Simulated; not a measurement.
Zr₃N: from a trial structure to a relaxed crystal

The calculation used DFT PBE, scalar-relativistic, plane waves, PAW.

Zr₃N was placed on the anti-ReO3 structure type (Pm-3m, No. 221), with N in place of Re, Zr in place of O, at a guessed volume.

The final relaxation ran on this input, with the default PAW datasets:

```yaml
crystal:
  lattice:
    - [4.4421468854, 0.0, 0.0]
    - [0.0, 4.4421468854, 0.0]
    - [0.0, 0.0, 4.4421468854]
  atoms:
    - { symbol: Zr, position: [0.5, 0.0, 0.0] }
    - { symbol: Zr, position: [0.0, 0.5, 0.0] }
    - { symbol: Zr, position: [0.0, 0.0, 0.5] }
    - { symbol: "N", position: [0.0, 0.0, 0.0] }
basis:
  ecutwfc: 420
kpoints:
  mp_grid: { grid: [10, 10, 10] }
hamiltonian:
  xc: pbe
scf:
  occupations: { method: gaussian, width: 0.1 }
output:
  forces: true
  stress: true
  eigenvalues: true
relax:
  adjacent_minimum: "off"
  f_tol: 0.01
  max_steps: 80
  cell: { stress_tol: 0.05 }
```

Launched as:

```bash
dft run input.yaml --threads 1 --pin off --max-ram 2560MiB --backend cpu --events-out ev --progress --plain --runs-dir out
```

The run took 13 s on 1 thread of Intel(R) Xeon(R) 6975P-C (Granite Rapids), with other jobs on the host, peak memory 0.44 GiB.

End of the output:

```
SCF converged after 8 iterations
Free energy (F): -12936.418758 eV
Harris-Foulkes:  -12936.418758 eV  (|F-HF|=7.28e-12)
Internal energy: -12936.400044 eV  (E = F + TS)
E sigma→0 (E₀):  -12936.409401 eV
Entropy (-TS):   -0.018714 eV (-4.679 meV/atom)
Fermi energy:    11.207096 eV
--- Per-component energies (eV) ---
  E_band       = -382.325759
  E_kinetic    = 1130.952532
  E_local      = -2803.844812  (includes V_loc(G=0)·N_el)
  E_nonlocal   = 286.134802
  E_hartree    = 956.362569
  E_xc         = -544.215608
  E_vxc        = -648.150800  (∫ρ·V_xc dr)
  E_paw        = -8989.321950  (= ΣΔE_a)
  E_vpaw       = -260.142839  (= ΣTr[D̂ρ^β])
  E_aug_tail   = 0.000172  (compensation charges beyond the density's cutoff)
  E_ewald      = -2972.467750
  E_smearing   = -0.018714  (= −TS)
  E_closure    = 0.000000  (closes the sum)
  Σ components = -12936.418758   (vs F -12936.418758, Δ=0.00e0)
--- Forces (eV/Å), atoms counted from 1 ---
  atom   1  Zr     0.00000000     0.00000000     0.00000000
  atom   2  Zr     0.00000000     0.00000000     0.00000000
  atom   3  Zr     0.00000000     0.00000000     0.00000000
  atom   4  N      0.00000000     0.00000000     0.00000000
  max |Σ_I F_I| component: 3.20e-30 eV/Å
--- Stress (GPa, compression-positive) ---
       -0.042587       0.000000       0.000000
        0.000000      -0.042587       0.000000
        0.000000       0.000000      -0.042587
  P = ⅓ Tr σ = -0.0426 GPa (-0.426 kbar)
--- Relaxed structure (2 steps of the walk, 2 accepted, 1 SCFs on fresh bases) ---
  F+E_penalty+E_count = -12936.41875791 eV   max|allowed force component| = 2.354e-30 eV/Å   (the final SCF, on the basis selected at the relaxed cell)
  cell:  # Å, volume = 87.7308 Å³
    - [4.443421, 0.000000, 0.000000]
    - [0.000000, 4.443421, 0.0]
    - [0.000000, 0.0, 4.443421]
  atoms:
    - { symbol: Zr, position: [0.5, 0.000000, 0.000000] }
    - { symbol: Zr, position: [0.000000, 0.5, 0.000000] }
    - { symbol: Zr, position: [0.000000, 0.000000, 0.5] }
    - { symbol: N, position: [0.000000, 0.000000, 0.000000] }
```

Total energies depend on the potentials used, so only differences within one code and one set of settings carry meaning.

The result has space group Pm-3m (No. 221). Zr has 2 N at 2.22 Å; around N lie 6 Zr at 2.22 Å.

Against the elements it lies at -0.22 eV/atom. Formation energies are uncorrected and refer to the elements' standard structures at the same level (N₂ as a molecule).

The k mesh leaves about 4 meV/atom of noise in metals.

A later test with randomly moved atoms came back to it.